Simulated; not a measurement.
SnTe₃: from a guess to a relaxed structure

The calculation used DFT PBE, scalar-relativistic, plane waves, PAW. Cutoff 420 eV, Gaussian smearing, Γ-centred meshes. Cell and atoms relax first on a coarse mesh, the cell is then made exact in the group found at 0.06 to 0.08 Å, and last on a converged mesh; the steps can't lower the symmetry of their start. No spin polarisation.

Recipe of this trial structure of SnTe₃: random cell by space group and Wyckoff sites (P4mm, No. 99). The dimensions are guesses.

```
Sn Te
1.0
     5.55271    0.00000    0.00000
     0.00000    5.55271    0.00000
     0.00000    0.00000    4.41428
Sn Te
1 3
Direct
  0.00000 0.00000 0.35179
  0.50000 0.00000 0.58004
  0.00000 0.50000 0.58004
  0.50000 0.50000 0.50670
```

The zero of energy is the elements' standard structures at the same level; no fitted shifts are applied. The references include grey tin.

Question: Which structure results?

Answer: The symmetry goes from P4mm (No. 99) to P4/mmm (No. 123). The volume per atom shrinks by 5.1 %, from 34.0 to 32.3 Å³. The shortest distance goes from 2.80 Å (Te–Te) to 3.16 Å (Sn–Sn and Te–Te). The end is written in a standard setting, so origin, axes and order of atoms can differ from the start's. Conventional cell: a = 6.397 Å, c = 3.155 Å. Around Sn lie 2 Sn at 3.16 Å and 4 Te at 3.20 Å; around Te on a site of symmetry mmm lie 4 Te at 3.16–3.20 Å and 2 Sn at 3.20 Å; Te on a site of symmetry 4/mmm is surrounded by 6 Te at 3.16–3.20 Å.

```
Sn Te
1.0
     6.39661    0.00000    0.00000
     0.00000    6.39661    0.00000
     0.00000    0.00000    3.15544
Sn Te
1 3
Direct
  0.00000 0.00000 0.50000
  0.50000 0.00000 0.50000
  0.00000 0.50000 0.50000
  0.50000 0.50000 0.50000
```

Question: Give its energy and gap.

Answer: The energy over the elements is −0.05 eV/atom and the gap on the 6×6×10 mesh of the 4-atom cell is 0 eV (a metal).

The last run used Gaussian smearing of 0.10 eV. Spin–orbit coupling, which can matter for Te, is left out. The reference form of Te is held partly by dispersion forces, which this level lacks. A structure relaxed within its symmetry needn't be a true minimum. Another cell of the same search, in P4/mmm, lies 51 meV/atom lower, so this cell isn't the stable form at this level.

Time and hardware: 3 of the runs behind this (PBE cell relaxation; inputs of 4 atoms) took 41 s to 2.8 min of wall time each, on one thread of Intel Xeon 6975P-C (Granite Rapids). Launch command: `dft run input.yaml --threads 1 --pin off --max-ram 2560MiB --backend cpu --events-out ev --progress --plain --runs-dir out`. The hosts were shared with other jobs. The program was a development build.
